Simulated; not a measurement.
## Competing defect configurations in rocksalt MgO, charge +1

Calculated with an electronic-structure code (density functional theory, PAW, plane waves); no spin–orbit coupling unless a column names it. Supercell O32Mg32H, charge +1, a = 8.429 Å, b = 8.429 Å, c = 8.429 Å, α = 90.00°, β = 90.00°, γ = 90.00°, the single k point (¼, ¼, ¼) without its symmetry partners. All starts hold the same atoms, so total energies compare directly. Each was relaxed with PBEsol in a fixed cell; other functionals are single points on PBEsol atoms.

Starts (places in fractions of the cell):
- start 1: H started at a second open point at (0.125, 0.375, 0.375)
- start 2: H started midway between two neighbours at (0.375, 0.500, 0.500)
- start 3: H started on a Mg site and Mg started in the widest void, 1.82 Å apart on the ideal sites at (0.500, 0.500, 0.500; 0.375, 0.375, 0.375)
- start 4: H started on an O site and O started in the widest void, 1.82 Å apart on the ideal sites at (0.250, 0.500, 0.500; 0.125, 0.375, 0.375)
- start 5: H started in the widest void at (0.375, 0.375, 0.375)
- start 6: an added H started as a split pair with a Mg atom at (0.500, 0.500, 0.500)
- start 7: an added H started as a split pair with an O atom at (0.250, 0.500, 0.500)

Question: Which start is likely to end lowest, and by about how much?

Answer: PBEsol: start 1, start 2, start 3, start 5, start 7 (one structure), by 0.06 eV over the next; HSE06: start 1, start 2, start 3, start 5, start 7 (one structure), by 0.07 eV over the next.

| start | PBEsol energy above the lowest (eV) | HSE06 energy above the lowest (eV) | moment (μB; PBEsol, HSE06) | nearest atoms at the end (Å) |
| --- | --- | --- | --- | --- |
| start 1 | 0.00 | 0.00 | 0 (no spin) | O 0.99, Mg 1.93, Mg 1.93, Mg 1.93 |
| start 2 | 0.00 | 0.00 | 0 (no spin) | O 0.99, Mg 1.93, Mg 1.93, Mg 1.93 |
| start 3 | 0.00 | 0.00 | 0 (no spin) | O 0.99, Mg 1.93, Mg 1.93, Mg 1.93 |
| start 4 | 5.19 | 5.26 | 0 (no spin) | Mg 2.08, Mg 2.08, Mg 2.19, Mg 2.19 |
| start 5 | 0.00 | 0.00 | 0 (no spin) | O 0.99, Mg 1.93, Mg 1.93, Mg 1.93 |
| start 6 | 0.06 | 0.07 | 0 (no spin) | O 1.00, O 1.79, Mg 1.82, Mg 1.82 |
| start 7 | 0.00 | 0.00 | 0 (no spin) | O 0.99, Mg 1.93, Mg 1.93, Mg 1.93 |

The functionals agree on the lowest. By HSE06 the Boltzmann weight of the second against the lowest is about 0.4 at 1000 K, before site counts and vibrations. In start 3 an atom moved over 1.2 Å, so the end is another structure than the start's name says.

Nearest atoms count from the first placed atom, else from the first vacant site. Each end is a point of small forces, not tested as a minimum, and a lower structure may exist that no start reached.

Time and hardware: 15 timed runs behind this (inputs of 65 atoms) needed 13 to 28 s of wall time each (median 18 s), on 4 to 7 threads of AMD EPYC 7R13 (where recorded), plus one NVIDIA H100 GPU for 14 of the runs. Among them: HSE06 single point (7 runs), 14 to 21 s each on one NVIDIA H100 GPU, with 4 threads; PBEsol relaxation (7 runs), 13 to 20 s each on one NVIDIA H100 GPU, with 4 threads. This isn't a like-for-like benchmark. Some hosts were shared, and the program was a development build.
